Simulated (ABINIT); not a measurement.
**Si3S: single point with PBEsol**

Crystal: Si3S.

```
Si S
1.0
     3.78170    0.00000    0.00000
    -1.89085    3.27505    0.00000
     0.00000    0.00000    6.19457
Si S
3 1
Direct
  0.31868 0.00000 0.63732
  0.00000 0.31868 0.63732
  0.68132 0.68132 0.63732
  0.00000 0.00000 0.87832
```

The cell was built by a generator and needn't be a form met in nature.

```yaml
Program: ABINIT 10.8.3 (patched build)
Task: single point
Functional: PBEsol
Potentials_or_basis: PseudoDojo NC SR PBEsol v0.4.1 standard
Cutoff: 707 eV
k_mesh: 6 × 6 × 4
Occupations: fermi-dirac, width 0.05 eV
Spin: no spin polarisation
```

```
Pressure                                              : 58.6 GPa
Largest force                                         : 13.200 eV/Å
Band gap on the k mesh                                : none (metal or under the smearing width)
Valence electrons inside the program's atomic spheres : Si 2.33; S 4.37
```

Forces in eV/Å, atoms in the order of the input:
```
Si   7.105  0.000 -4.400
Si  -3.552  6.153 -4.400
Si  -3.552 -6.153 -4.400
S    0.000  0.000 13.200
```

Stress tensor (GPa, compression positive):
```
67.58  0.00  0.00
 0.00 67.58  0.00
 0.00  0.00 40.58
```

Levels at points of the mesh, in eV from the Fermi level:
```
           k point  band 6  band 7  band 8  band 9  band 10  band 11  band 12  band 13
(0.00, 0.00, 0.00)   -5.44   -3.80   -3.48   -3.48     1.34     1.61     1.61     2.52
(0.50, 0.00, 0.00)   -6.81   -4.61   -2.29    0.07     0.93     2.77     3.54     4.01
(0.00, 0.00, 0.50)   -5.12   -3.80   -3.49   -3.49    -0.04     1.56     1.56     2.76
(0.50, 0.00, 0.50)   -6.88   -4.36   -2.33    0.63     0.72     2.80     2.98     3.64
```

Run time: 81 s on 1 thread of Intel(R) Xeon(R) Platinum 8259CL CPU @ 2.50GHz (Skylake/Cascade Lake), on a shared host, peak memory 0.08 GiB.

Caveat: the pressure on the cell as given is tens of GPa; this functional lacks dispersion, which binds the layers, so the pressure and a relaxed spacing across them are unreliable; forces of over 1 eV/Å show positions far from the minimum, so gaps and moduli don't describe the material at rest.
